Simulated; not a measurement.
**Two states of Gd$_{2}$CuO$_{4}$**

```
CELL_PARAMETERS angstrom
5.49136 0.00000 0.00000
-2.80968 -8.06536 0.00000
0.00000 0.00000 10.49436
ATOMIC_POSITIONS crystal
Cu 0.71141 0.21218 0.13548
O 0.37438 0.06297 0.05431
O 0.89972 0.05577 0.07415
O 0.65748 0.55880 0.07686
O 0.14414 0.56867 0.05586
Gd 0.27663 0.32424 0.02795
Gd 0.49936 0.77108 0.06727
```

Single point with r2SCAN. Cutoff 500 eV, PAW datasets, 4×3×1 Γ-centred k mesh, gaussian filling (width 0.0158 eV).

State A: O2 up, O3 up, Gd6 down, Gd7 up (collinear spin). State B: O2 down, O3 down, Gd6 up, Gd7 up (collinear spin).

Task: Which state is lower, and how do they differ?

Result: State B is lower by 2.8 meV an atom at zero smearing. So small a gap isn't resolved on this mesh where a state is a metal.

```json
{"state": "A", "free energy (meV/atom)": "2.8", "largest moment in a small sphere (μB)": "6.90", "net moment (μB/cell)": "0.50", "gap on mesh (eV)": "metal", "pressure (GPa)": "-5.1", "largest force (eV/Å)": "2.83"}
{"state": "B", "free energy (meV/atom)": "0.0", "largest moment in a small sphere (μB)": "6.91", "net moment (μB/cell)": "13.00", "gap on mesh (eV)": "metal", "pressure (GPa)": "-5.1", "largest force (eV/Å)": "2.82"}
```

Origin: a slab in vacuum, so it need not be a known compound. Caveats: the exchange-correlation potential is rough where the density is thin; semilocal functionals often miss the gap of such magnets; the k mesh is coarse if the cell is a metal; atoms or cell far from equilibrium; stress is the mean over slab and vacuum; f shells without a U or exact exchange are poorly placed.

Of two timed runs behind this (inputs of 7 atoms), the shorter took 2.5 min of wall time and the longer 2.8 min, on one thread (processor not recorded). The program was a development build.
